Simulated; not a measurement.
Method: r2SCAN, no spin polarisation; PAW, plane waves to 500 eV, 6×6×5 Γ-centred mesh, fermi-dirac occupations (width 0.1 eV), atoms fixed.

Computed maps in the lattice plane spanned by a (left to right, 5.00 Å, 15 points from zero) and b (bottom to top, 5.00 Å, 15 points from zero), 120° apart, at height 0.295 along c. The fields are smooth PAW ones with compensation charges, not the true ones near nuclei.

Valence density. Digits on a logarithmic scale: 0 up to 0.03 e/Å³, each further digit a factor of 1.6, 9 from 1.3 e/Å³ up:
```
235799996323333
235799864445543
234677655677653
224566567999753
234556679999742
566665689999643
898765699997546
999754689876569
999643566665689
997422345566799
975322456656799
653234677655677
432357998644455
323579999632333
334699998522222
```

The cell is HgSb$_{2}$O$_{6}$. Which atoms lie within 0.2 Å of this plane, and where (fractions of a and b)?

O at (0.38, 0.00), O at (0.00, 0.38), O at (0.62, 0.62). The whole cell:
```xyz
9
Lattice="4.9971 0.0000 0.0000 -2.4986 4.3276 0.0000 0.0000 0.0000 5.1363" Properties=species:S:1:pos:R:3 pbc="T T T"
Hg    0.0000    0.0000    0.0000
Sb   -0.0002    2.8852    2.5682
Sb    2.4988    1.4424    2.5682
O     1.8989    0.0000    1.5178
O    -0.9495    1.6445    1.5178
O     1.5491    2.6831    1.5178
O    -1.5491    2.6831    3.6185
O     3.0982    0.0000    3.6185
O     0.9495    1.6445    3.6185
```

Origin: a known structure type with other elements, at an estimated volume, so it need not be a known compound. Caveats: atoms or cell far from equilibrium.

Time and hardware: the run behind this (9 atoms in its input) needed 85 s of wall time on one thread (processor not recorded). The program was a development build.
